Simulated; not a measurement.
Computed with an electronic-structure code, DFT PBE, scalar-relativistic, plane waves, PAW. All cells share a 420 eV cutoff and Γ-centred k meshes spaced at most about 0.3 Å⁻¹ (2π included). No spin polarisation.

Temperature and zero-point effects are left out.

Two relaxed structures of Sn4Se3S:

A.

```xyz
8
Lattice="4.3283 -4.2436 0.0000 4.3283 4.2436 0.0000 -4.2035 0.0000 6.0651" Properties=species:S:1:pos:R:3 pbc="T T T"
Sn    6.3677    2.0360    0.0431
Sn   -0.0178    0.0000    2.9576
Sn    6.3677   -2.0360    0.0431
Sn    4.3288    0.0000    2.8845
Se    2.2818   -2.0989    2.9817
Se    2.2818    2.0989    2.9817
Se    0.0544    0.0000    0.0990
S     4.5537    0.0000    0.1394
```

B.

```xyz
8
Lattice="4.4470 0.0000 0.0000 -0.0058 6.3079 0.0000 -0.0016 -2.8069 7.9224" Properties=species:S:1:pos:R:3 pbc="T T T"
Sn    4.3178    6.0971    0.4894
Sn    1.9947    2.6452    1.4209
Sn    4.2850    4.7084    4.4490
Sn    1.9867    1.1957    5.5025
Se    2.3974    5.2034    2.3879
Se    0.1532    2.1354    3.5372
Se    2.4010    3.7913    6.3635
S     0.2110    0.8433    7.5391
```

Question: Which is lower in energy, and by how much?

Answer: B is lower, by 7 meV/atom. A has Se and S ordered on rock salt sites, space group Cm (No. 8), 27.8 Å³/atom and a gap of 0.42 eV on its mesh; B has space group P1 (No. 1), 27.8 Å³/atom and a gap of 0.72 eV. Counting S or Se atoms around Sn (for each partner element, those within 1.25 times its shortest distance or 1.15 times the sum of covalent radii, where it is the nearest in units of that sum or under 1.3; a plus sign parts groups by distance over the sum of covalent radii; a slash parts the counts of unlike sites), A has Sn 5/5+1/6 and B has Sn 3+2. Origin: A and B, each invented, then shaken at random and relaxed again. The lowest form computed isn't among them: it has space group Pm (No. 6), 27.7 Å³/atom and lies 6 meV/atom below the best shown. Checks on B: phonons real on a 2×1×1 q mesh, imaginary between its points (to 27i cm⁻¹, which can come from the interpolation).

Weakly bound directions are ill-defined at this level, which has no dispersion term (P1), and this can change margins and order among such cells. Kohn–Sham gaps at this level usually fall short of measured ones. Cells relaxed within their symmetry can be saddle points. Some candidate types were left out of the draw beforehand, so a known form may be missing.
